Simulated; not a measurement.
Level of theory: DFT PBE, scalar-relativistic, plane waves, PAW. All cells share a 420 eV cutoff and Γ-centred k meshes spaced at most about 0.3 Å⁻¹ (about 0.25 or finer for metals, 2π included). No spin polarisation.

All energies are static (0 K, no zero-point motion).

Compare these two cells of Ta3TiN4, each relaxed at this level.

A.

```xyz
8
Lattice="5.8745 0.0000 0.0000 -2.9372 5.0874 0.0000 0.0000 0.0000 2.8551" Properties=species:S:1:pos:R:3 pbc="T T T"
Ti    2.9372    1.6958    1.4276
Ta    0.0000    1.7111    1.4276
Ta   -1.4554    4.2319    1.4276
Ta    1.4554    4.2319    1.4276
N     0.0000    0.0000    0.0000
N     4.4017    2.5413    0.0000
N     2.9372    0.0048    0.0000
N     1.4728    2.5413    0.0000
```

B.

```xyz
8
Lattice="4.3801 0.0000 0.0000 0.0000 4.3801 0.0000 0.0000 0.0000 4.3801" Properties=species:S:1:pos:R:3 pbc="T T T"
Ti    0.0000    0.0000    0.0000
Ta    0.0000    2.1901    2.1901
Ta    2.1901    2.1901    0.0000
Ta    2.1901    0.0000    2.1901
N     2.1901    0.0000    0.0000
N     0.0000    0.0000    2.1901
N     2.1901    2.1901    2.1901
N     0.0000    2.1901    0.0000
```

**Question.** Which form is favoured at zero pressure, and by what margin per atom?

**Answer.** A is lower, by 103 meV/atom. A has Ti and Ta ordered on tungsten carbide sites, space group P-6m2 (No. 187), 10.7 Å³/atom and no gap on its mesh; B has Ti and Ta ordered on rock salt sites, space group Pm-3m (No. 221), 10.5 Å³/atom and no gap. In A, around Ti lie 6 N at 2.21 Å, 2 Ti at 2.86 Å and 6 Ta at 2.94 Å; Ta is surrounded by 6 N at 2.21–2.23 Å, 6 Ta at 2.86–2.96 Å and 2 Ti at 2.94 Å; N on a site of symmetry -6m2 is surrounded by 6 Ta at 2.23 Å; 1 more site not described. In B, Ti is surrounded by 6 N at 2.19 Å and 12 Ta at 3.10 Å; around Ta lie 6 N at 2.19 Å, 4 Ti at 3.10 Å and 8 Ta at 3.10 Å; N on a site of symmetry 4/mmm has 2 Ti at 2.19 Å and 4 Ta at 2.19 Å; 1 more site not described. Both come from invented guesses. The lowest form computed isn't among them: it has Ti and Ta ordered on tungsten carbide sites, space group P-6m2 (No. 187), 10.7 Å³/atom and lies 18 meV/atom below the best shown.

These runs have no spin–orbit coupling, which can matter for Ta. Cells relaxed within their symmetry can be saddle points. Some structure types and database cells were kept out of the candidates from the start, so a known form may be missing.
